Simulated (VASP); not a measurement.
**Co2Si12H (an interface model): relaxation of the atoms with PBEsol**

Crystal: Co2Si12H (an interface model).

```
Si Co H
1.0
     3.84362    0.00000    0.00000
    -1.92181    3.32867    0.00000
     0.00000    0.00000   30.37920
Si Co H
12 2 1
Direct
  0.00000 0.00000 0.24688
  0.66667 0.33333 0.27271
  0.66667 0.33333 0.35018
  0.33333 0.66667 0.37601
  0.33333 0.66667 0.45349
  0.00000 0.00000 0.47932
  0.00000 0.00000 0.55679
  0.66667 0.33333 0.58262
  0.66667 0.33333 0.65503
  0.00000 0.00000 0.70419
  0.33333 0.66667 0.75334
  0.66667 0.33333 0.80250
  0.33333 0.66667 0.67961
  0.00000 0.00000 0.77792
  0.00000 0.00000 0.19750
```

The cell was built by a generator and needn't be a form met in nature.

- Program: VASP 6.6.1
- Task: relaxation of the atoms
- Functional: PBEsol
- Potentials or basis: VASP PAW PBE potentials, release 64 (Si, Co, H)
- Cutoff: 520 eV
- k mesh: 10 × 10 × 1
- Occupations: methfessel-paxton, width 0.1 eV
- Spin: no spin polarisation
- Dipole correction: yes
- Further INCAR settings: ALGO = Normal; EDIFF = 1e-07; IBRION = 2; EDIFFG = -0.02; NSW = 90

The energy gained by relaxing is 28.0 meV/atom and the ionic steps are 32. The largest force after relaxing is 0.012 eV/Å and the band gap on the k mesh is none (metal or under the smearing width).

Forces on the atoms (eV/Å):
```
Si   0.000  0.000  0.006
Si   0.000  0.000 -0.007
Si   0.000  0.000  0.005
Si   0.000  0.000 -0.001
Si   0.000  0.000 -0.012
Si   0.000  0.000  0.005
Si   0.000  0.000  0.001
Si   0.000  0.000  0.005
Si   0.000  0.000  0.011
Si   0.000  0.000  0.003
Si   0.000  0.000 -0.004
Si   0.000  0.000  0.000
Co   0.000  0.000 -0.011
Co   0.000  0.000 -0.001
H    0.000  0.000  0.002
```

The path:
| step | energy change (eV) | largest force (eV/Å) | pressure (GPa) |
| --- | --- | --- | --- |
| 1 | 0.0000 | 2.7391 | -1.20 |
| 2 | -0.2900 | 0.7003 | -1.34 |
| 3 | -0.2923 | 0.8054 | -1.32 |
| 4 | -0.3540 | 0.5666 | -1.12 |
| 5 | -0.3720 | 0.4307 | -0.94 |
| 6 | -0.4014 | 0.2679 | -0.80 |
| 7 | -0.4015 | 0.2883 | -0.80 |
| 8 | -0.4093 | 0.1613 | -0.64 |
| 9 | -0.4093 | 0.1606 | -0.65 |
| 10 | -0.4125 | 0.0778 | -0.60 |
| 11 | -0.4130 | 0.0903 | -0.58 |
| 12 | -0.4144 | 0.0590 | -0.57 |
| 13 | -0.4151 | 0.1005 | -0.55 |
| 14 | -0.4161 | 0.0696 | -0.54 |
| 15 | -0.4164 | 0.0732 | -0.52 |
| 16 | -0.4171 | 0.0492 | -0.51 |
| 17 | -0.4172 | 0.0532 | -0.51 |
| 18 | -0.4176 | 0.0412 | -0.51 |
| 19 | -0.4178 | 0.0319 | -0.50 |
| 20 | -0.4181 | 0.0314 | -0.49 |
| 21 | -0.4183 | 0.0494 | -0.48 |
| 22 | -0.4186 | 0.0355 | -0.46 |
| 23 | -0.4188 | 0.0322 | -0.43 |
| 24 | -0.4187 | 0.0663 | -0.38 |
| 25 | -0.4189 | 0.0386 | -0.41 |
| 26 | -0.4191 | 0.0361 | -0.40 |
| 27 | -0.4193 | 0.0379 | -0.37 |
| 28 | -0.4194 | 0.0503 | -0.32 |
| 29 | -0.4194 | 0.0403 | -0.34 |
| 30 | -0.4196 | 0.0248 | -0.32 |
| 31 | -0.4196 | 0.0292 | -0.32 |
| 32 | -0.4197 | 0.0117 | -0.31 |

Final structure:
```xyz
15
Lattice="3.8436 0.0000 0.0000 -1.9218 3.3287 0.0000 0.0000 0.0000 30.3792" Properties=species:S:1:pos:R:3 pbc="T T T"
Si    0.0000    0.0000    7.5518
Si    1.9218    1.1096    8.3130
Si    1.9218    1.1096   10.6632
Si    0.0000    2.2191   11.4484
Si    0.0000    2.2191   13.8015
Si    0.0000    0.0000   14.5837
Si    0.0000    0.0000   16.9366
Si    1.9218    1.1096   17.7164
Si    1.9218    1.1096   20.0762
Si    0.0000    0.0000   21.2664
Si    0.0000    2.2191   22.9037
Si    1.9218    1.1096   24.1461
Co    0.0000    2.2191   20.6419
Co    0.0000    0.0000   23.5414
H     0.0000    0.0000    6.0435
```

Levels at points of the mesh, in eV from the Fermi level:
```csv
k point,band 30,band 31,band 32,band 33,band 34,band 35,band 36,band 37,band 38,band 39
"(0.00, 0.00, 0.00)",-0.34,0.61,0.61,1.24,1.35,1.49,1.79,2.09,2.09,2.10
"(0.50, 0.00, 0.00)",-1.59,-1.45,-1.41,-1.12,-0.44,0.24,0.56,0.96,1.15,1.56
```

Run time: 32 min on 4 MPI ranks on AMD EPYC 9R45 (Zen 5) (shared host), peak memory 0.66 GiB a rank.

Caveat: the PAW data sets were made with another functional, which shifts forces and pressure a little. Spin polarisation is off, so any magnetic state and its effect on volume and gap are missing.
